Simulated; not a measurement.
Trial structure of C, not yet relaxed:

```
C
1.0
     4.07428    0.00000    0.00000
     0.00000    2.12411    0.00000
     0.00000    0.00000    3.73549
C
8
Direct
  0.73093 0.25000 0.90458
  0.23093 0.25000 0.59542
  0.26907 0.75000 0.09542
  0.76907 0.75000 0.40458
  0.54280 0.25000 0.24904
  0.04279 0.25000 0.25096
  0.45720 0.75000 0.75096
  0.95720 0.75000 0.74904
```

Method: DFT PBE, scalar-relativistic, plane waves, PAW. Cutoff 420 eV; k points 4×8×6 on the computed 8-atom cell (Γ-centred); Gaussian smearing, width 0.10 eV; no spin polarisation.

Energies count from the standard state of C at the same level.

Question: How far from equilibrium is it?

Answer: The pressure is 232.3 GPa (the mean over three directions, positive in compression), the largest force is 4.51 eV/Å, and the energy is +3.77 eV/atom against the standard state. The shortest distance is 1.50 Å.

Question: How much does it gain on relaxing, and where does it end?

Answer: Relaxing gains about 3.8 eV/atom (the start's value is from the coarse mesh, so the gain is rough) in 67 ionic steps and ends at 0.00 eV/atom on the finer mesh. The symmetry goes from Pnma (No. 62) to P6_3/mmc (No. 194), and the primitive cell from 8 to 4 atoms. The end has the graphite type. The volume per atom grows by 177.2 %, from 4.0 to 11.2 Å³. The shortest distance goes from 1.50 Å (C–C) to 1.42 Å (C–C). Conventional cell: a = 2.466 Å, c = 8.503 Å. C on its first site has 3 C at 1.42 Å; C on its second site has 3 C at 1.42 Å.

The last run used a 24×24×6 mesh (in the run's order of axes) for its 4-atom cell and Gaussian smearing of 0.10 eV. The end has Cmcm (No. 63) at a tolerance of 0.01 Å; the cell shown is made exact in the group found at 0.05 Å. No dispersion correction is applied, so the spacing and binding between layers, chains or molecules are poorly described. The reference form of C is held partly by dispersion forces, which this level lacks. The relaxation can't lower the symmetry of the start. A structure relaxed within its symmetry needn't be a true minimum.

Wall times, where recorded: PBE single point (2 runs, 8 atoms), 2.1 to 8.9 s each; PBE cell relaxation (3 runs, 4 to 8 atoms), 84 s to 3.1 min each. They ran on one thread of Arm Neoverse V2. Launch command: `dft run input.yaml --threads 1 --pin off --max-ram 2560MiB --backend cpu --events-out ev --progress --plain --runs-dir out`. This isn't a like-for-like benchmark. The hosts were shared, and the program was a development build.
